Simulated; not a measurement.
# BaC2 (CaC2 type): other levels of theory at one geometry

One table from this session's results is given with a row withheld; the runs are named, their logs left out.

Method: DFT at several levels, plane waves, PAW.

1 further run of the same task is left out (it didn't finish).

**Starting point**

It takes space group I4/mmm (No. 139, tetragonal). The conventional cell has a = 4.392 Å, b = 4.392 Å, c = 7.236 Å, α = 90.00°, β = 90.00°, γ = 90.00°. Ba (site symmetry 4/mmm) is surrounded by 10 C at 2.99 to 3.17 Å. Around C (site symmetry 4mm) lie 1 C at 1.26 Å.

Structure file:

```
CELL_PARAMETERS angstrom
-2.19619 2.19619 3.61810
2.19619 -2.19619 3.61810
2.19619 2.19619 -3.61810
ATOMIC_POSITIONS crystal
Ba 0.00000 0.00000 0.00000
C 0.41273 0.41273 0.00000
C 0.58727 0.58727 0.00000
```

An earlier run at PBE left this cell at 23.268 Å³/atom and 0.00 GPa (12×12×12 mesh), mesh gap 1.63 eV.

Levels to run: PBE+SOC; r²SCAN; PBEsol; LDA; HSE06. Hardware: 2 threads of Arm Neoverse V1, shared host.

The first run:

The input, input.yaml:

```yaml
crystal:
  lattice:
    - [-2.1961852013, 2.1961852013, 3.6180970293]
    - [2.1961852013, -2.1961852013, 3.6180970293]
    - [2.1961852013, 2.1961852013, -3.6180970293]
  atoms:
    - { symbol: Ba, position: [0.0, 0.0, 0.0] }
    - { symbol: C, position: [0.4127280779, 0.4127280779, 0.0] }
    - { symbol: C, position: [0.5872719221, 0.5872719221, 0.0] }
basis:
  ecutwfc: 420
  ecutrho_ratio: 4
kpoints:
  mp_grid: { grid: [12, 12, 12] }
hamiltonian:
  xc: pbe
scf:
  occupations: { method: gaussian, width: 0.05 }
output:
  forces: true
  stress: true
  eigenvalues: true
  populations: true
  dos: { projected: true, de: 0.02 }
  write_density: true
  write_potential: true
  elf: true
  volumetric_format: npy
magnetization:
  noncollinear: true
  spin_orbit: true
```

Run with:

```sh
dft run input.yaml --threads 2 --pin off --max-ram 2662MiB --backend cpu --events-out ev --progress --plain --runs-dir out
```

Among the steps run: PBE+SOC; r²SCAN; PBEsol; LDA; HSE06.

One of the session's tables, all rows but one given; the rest of the session is left out.

| level | gap on the mesh (eV) | pressure (GPa) |
| --- | --- | --- |
| PBE | 1.63 | 0.0 |
| LDA | 1.46 | -3.7 |
| PBEsol | 1.52 | -1.8 |
| PBE+SOC | 1.63 | 0.0 |
| r²SCAN | ? | ? |
| HSE06 | 2.87 | -1.1 |

**Question.** Estimate the row for r²SCAN.

**Answer.** gap on the mesh (eV): 1.93; pressure (GPa): -0.7. In the column «gap on the mesh (eV)» it lies between PBE+SOC (1.63) and HSE06 (2.87).

The pressure runs from -3.7 GPa (LDA) to 0.0 GPa (PBE); a negative pressure means that level wants a smaller cell, a positive one a larger cell. The gap is widest with HSE06 (2.87 eV) and narrowest with LDA (1.46 eV). Total energies of different levels have different zeros and can't be compared.

Caveats from the session: Warnings in the runs' records: stress scf threshold loose, stress exchange threshold loose.

Wall time of the runs with 3 atoms in the input: LDA single point, 7.3 s; PBEsol single point, 7.3 s; r2SCAN single point, 17 s; PBE single point, 40 s; PBE single point with spin-orbit coupling, 51 s; HSE06 single point, 58 s. They ran on 2 threads of Arm Neoverse V1. The times give a sense of scale, and aren't a controlled comparison. The machines were shared with other jobs. The program was a development build.
